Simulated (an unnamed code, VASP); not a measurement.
**Be: VASP beside the unnamed code**

INCAR

```
SYSTEM = Be
PREC = Accurate
ENCUT = 600
EDIFF = 1E-7
ISMEAR = 0
SIGMA = 0.1
LREAL = .False.
LASPH = .True.
NELM = 100
ALGO = Normal
ISIF = 3
LWAVE = .False.
LCHARG = .False.
GGA = PE
IBRION = 2
NSW = 90
EDIFFG = -0.04
```

The input KPOINTS:

```
regular mesh
0
Gamma
  4 4 4
  0 0 0
```

POSCAR

```
Be
1.0
   -3.1353468700      3.1353468700      3.1353468700
    3.1353468700     -3.1353468700      3.1353468700
    3.1353468700      3.1353468700     -3.1353468700
Be
6
Direct
    0.6250000000      0.2500000000      0.8750000000
    0.8750000000      0.6250000000      0.2500000000
    0.7500000000      0.6250000000      0.8750000000
    0.2500000000      0.8750000000      0.6250000000
    0.8750000000      0.7500000000      0.6250000000
    0.6250000000      0.8750000000      0.7500000000
```

Input for the unnamed code:

```yaml
crystal:
  lattice:
    - [-3.13534687, 3.13534687, 3.13534687]
    - [3.13534687, -3.13534687, 3.13534687]
    - [3.13534687, 3.13534687, -3.13534687]
  atoms:
    - { symbol: Be, position: [0.625, 0.25, 0.875] }
    - { symbol: Be, position: [0.875, 0.625, 0.25] }
    - { symbol: Be, position: [0.75, 0.625, 0.875] }
    - { symbol: Be, position: [0.25, 0.875, 0.625] }
    - { symbol: Be, position: [0.875, 0.75, 0.625] }
    - { symbol: Be, position: [0.625, 0.875, 0.75] }
basis:
  ecutwfc: 420
kpoints:
  mp_grid: { grid: [4, 4, 4] }
hamiltonian:
  xc: pbe
scf:
  occupations: { method: gaussian, width: 0.1 }
  lower_state_search: "off"
output:
  forces: true
  stress: true
  eigenvalues: true
relax:
  adjacent_minimum: "off"
  f_tol: 0.04
  max_steps: 70
  cell: { stress_tol: 0.4 }
```

Alike in both runs: task relaxation of cell and atoms; functional PBE; k mesh 4 × 4 × 4; occupations gaussian, width 0.1 eV; no spin polarisation.

|  | VASP | unnamed code |
| --- | --- | --- |
| version | VASP 6.6.1 | unnamed code |
| potentials or method | VASP PAW PBE potentials, release 64 (Be) | scalar-relativistic, plane waves, PAW |
| plane-wave cutoff (eV) | 600 | 420 |
| valence electrons in the cell | 12 | 12 |

The unnamed code gave:

- gap on the k mesh at the Fermi level, each at its own relaxed structure (eV): none
- relaxed volume (Å³/atom): 25.27
- relaxed cell length with the largest relative difference (Å): 5.818
- energy change over the relaxation (meV/atom): -104

Problem. Estimate VASP's values.

Solution. gap on the k mesh at the Fermi level, each at its own relaxed structure (eV): none; relaxed volume (Å³/atom): 25.42; relaxed cell length with the largest relative difference (Å): 5.830; energy change over the relaxation (meV/atom): -105.

A gap of «none» marks a metal or a gap that the smearing closes.

Caveats: the volume moved by over 15 % (VASP).

How long it took:

- unnamed code: 4.9 s of wall time on 1 thread of an Intel Xeon 6975P-C (Granite Rapids), started by `dft run input.yaml --threads 1 --pin off --max-ram 2048MiB --backend cpu --events-out ev --progress --plain --runs-dir out`.

Each time is that of a single run on a host shared with other jobs, which can slow it. The unnamed code's time covers its whole relaxation, of 5 steps. The unnamed code was a development build. These times show the scale of the cost.
